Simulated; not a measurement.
Level of theory: DFT PBE, scalar-relativistic, plane waves, PAW. All cells share a 420 eV cutoff and Γ-centred k meshes spaced about 0.3 Å⁻¹ or finer (0.25 for metals, 2π included). No spin polarisation.

These are static total energies at zero pressure.

Two forms of Tl₄Te were relaxed alike.

A.

Space group Cmmm (No. 65). a = 8.187 Å, b = 10.474 Å, c = 4.402 Å, α = 90.00°, β = 90.00°, γ = 90.00°
```json
{"atom": "Tl", "site": "4j", "symmetry": "m2m", "x": "0.5000", "y": "0.7034", "z": "0.5000"}
{"atom": "Tl", "site": "4g", "symmetry": "2mm", "x": "0.2173", "y": "0.0000", "z": "0.0000"}
{"atom": "Te", "site": "2c", "symmetry": "mmm", "x": "0.5000", "y": "0.0000", "z": "0.5000"}
```

B.

Space group I4/mmm (No. 139). a = 4.416 Å, b = 4.416 Å, c = 18.174 Å, α = 90.00°, β = 90.00°, γ = 90.00°
```json
{"atom": "Tl", "site": "4d", "symmetry": "-4m2", "x": "0.0000", "y": "0.5000", "z": "0.2500"}
{"atom": "Tl", "site": "4e", "symmetry": "4mm", "x": "0.0000", "y": "0.0000", "z": "0.4124"}
{"atom": "Te", "site": "2a", "symmetry": "4/mmm", "x": "0.0000", "y": "0.0000", "z": "0.0000"}
```

Task: Which would you expect to be lower, and how large is the difference?

Result: A is lower, by 35 meV/atom. A has space group Cmmm (No. 65), 37.7 Å³/atom and no gap on its mesh; B has space group I4/mmm (No. 139), 35.4 Å³/atom and no gap. Counting Tl atoms around Te (those within 1.25 times the shortest such distance or 1.15 times the sum of covalent radii; the shortest distance is added where it is long for a bond), A has Te 6 and B has Te 8 from 3.5 Å. The lower one is the more open, so pressure narrows the difference. Both come from trial cells of a structure search, whose lowest cell (R-3m, 34.3 Å³/atom) lies 79 meV/atom below the lower of the two.

These runs have no spin–orbit coupling, which can matter for Te and Tl. Cells relaxed within their symmetry can be saddle points. Some types were kept out of the candidates beforehand, so the set may lack a known form.

Cost: 3 of the runs behind this (PBE cell relaxation; inputs of 5 atoms) needed 2.2 to 4.6 min of wall time each, on one thread of Arm Neoverse V1. Launch command: `dft run input.yaml --threads 1 --pin off --max-ram 2560MiB --backend cpu --events-out ev --progress --plain --runs-dir out`. The hosts were shared with other jobs. The program was a development build.
